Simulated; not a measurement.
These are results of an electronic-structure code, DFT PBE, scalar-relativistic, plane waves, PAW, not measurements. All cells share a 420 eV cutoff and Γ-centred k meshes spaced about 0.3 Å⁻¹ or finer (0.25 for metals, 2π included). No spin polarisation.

Temperature and zero-point effects are left out.

Two forms of YTaTe₂I were relaxed alike.

A.

```xyz
10
Lattice="1.8643 -10.7112 0.0000 1.8643 10.7112 0.0000 0.0000 0.0000 7.5041" Properties=species:S:1:pos:R:3 pbc="T T T"
Y     1.8643   -2.0892    5.6281
Y     1.8643    2.0892    1.8760
Ta    1.8643    4.8779    5.6281
Ta    1.8643   -4.8779    1.8760
Te    1.8643   -6.9447    3.7929
Te    1.8643    6.9447    3.7112
Te    1.8643    6.9447    0.0409
Te    1.8643   -6.9447    7.4632
I     0.0000    0.0000    3.7520
I     0.0000    0.0000    0.0000
```

B.

```xyz
5
Lattice="4.0260 0.0000 0.0000 -2.0130 3.4866 0.0000 0.0000 0.0000 10.9756" Properties=species:S:1:pos:R:3 pbc="T T T"
Y     0.0000    2.3244    0.2538
Ta    0.0000    0.0000    4.0007
Te    2.0130    1.1622    2.4211
Te    0.0000    0.0000    9.4235
I     2.0130    1.1622    5.8520
```

Problem. Which form is favoured at zero pressure, and by what margin per atom?

Solution. A is lower, by 74 meV/atom. A has space group Cmcm (No. 63), 30.0 Å³/atom and no gap on its mesh; B has space group P3m1 (No. 156), 30.8 Å³/atom and no gap. Counting I or Te atoms around Ta and Y (for each partner element, those within 1.25 times its shortest distance or 1.15 times the sum of covalent radii, where it is the nearest in units of that sum or under 1.3), A has Y 8, Ta 6 and B has Y 6, Ta 6. Both come from trial cells of a structure search.

Weakly bound directions are ill-defined at this level, which has no dispersion term (P3m1), and this can change margins and order among such cells. Spin–orbit coupling, which can matter for I, Ta and Te, is left out. A magnetic state wasn't ruled out in cells without spin, among them P3m1. Cells relaxed within their symmetry can be saddle points.

Time and hardware: of two of the runs behind this (PBE cell relaxation; inputs of 5 to 10 atoms), the shorter took 4.9 min of wall time and the longer 12 min, on one thread of Arm Neoverse V1. Launch command: `dft run input.yaml --threads 1 --pin off --max-ram 2560MiB --backend cpu --events-out ev --progress --plain --runs-dir out`. The hosts were shared, and the program was a development build.
